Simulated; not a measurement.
The calculation used DFT PBE, scalar-relativistic, plane waves, PAW. Settings: cutoff 420 eV, Γ-centred meshes spaced at most about 0.3 Å⁻¹, and about 0.25 Å⁻¹ or finer for metals (2π included), Gaussian smearing. Spin is collinear in cells that carry moments; the others ran without spin or lost their moments.

These are static total energies at zero pressure.

Two forms of Mn2Te3S were relaxed alike.

A. (parallel moments up to 3.3 μB)

```
CELL_PARAMETERS angstrom
3.10771 0.00000 0.00000
0.00000 3.10771 0.00000
0.00000 0.00000 14.60779
ATOMIC_POSITIONS crystal
Mn 0.00000 0.00000 0.90483
Mn 0.00000 0.00000 0.09517
Te 0.00000 0.00000 0.50000
Te 0.50000 0.50000 0.23331
Te 0.50000 0.50000 0.76669
S 0.50000 0.50000 0.00000
```

B. (no moments)

```
CELL_PARAMETERS angstrom
4.32845 0.00000 0.00000
0.00000 4.32845 0.00000
0.00000 0.00000 7.82594
ATOMIC_POSITIONS crystal
Mn 0.50000 0.00000 0.53270
Mn 0.00000 0.50000 0.53270
Te 0.50000 0.00000 0.20440
Te 0.00000 0.50000 0.20440
Te 0.50000 0.50000 0.72787
S 0.00000 0.00000 0.56766
```

**Question.** Which form is favoured at zero pressure, and by what margin per atom?

**Answer.** B is lower, by 80 meV/atom. A has space group P4/mmm (No. 123), 23.5 Å³/atom and no gap on its mesh; B has space group P4mm (No. 99), 24.4 Å³/atom and no gap. Counting S or Te atoms around Mn (for each partner element, those within 1.25 times its shortest distance or 1.15 times the sum of covalent radii, where it is the nearest in units of that sum or under 1.3), A has Mn 8 and B has Mn 5. Their magnetic states differ too. In A, Mn is surrounded by 4 S at 2.60 Å, 1 Mn at 2.78 Å, 4 Te at 2.98 Å and 4 Mn at 3.11 Å; Te on a site of symmetry 4/mmm has 4 Te at 3.11 Å; S is surrounded by 8 Mn at 2.60 Å, 4 S at 3.11 Å and 2 Te at 3.41 Å; 1 more site not described. In B, Mn is surrounded by 2 S at 2.18 Å and 3 Te at 2.57–2.65 Å; around Te on a site of symmetry 2mm lies 1 Mn at 2.57 Å; S has 4 Mn at 2.18 Å and 4 Te at 3.31 Å; 1 more site not described. Both come from invented guesses.

No dispersion correction is applied, so the spacing and binding between layers, chains or molecules are poorly described (P4/mmm, P4mm), and this can change margins and order among such cells. These runs have no spin–orbit coupling, which can matter for Te. No Hubbard U is applied to the 3d shell of Mn. Another magnetic order may lie lower. Cells relaxed within their symmetry can be saddle points.
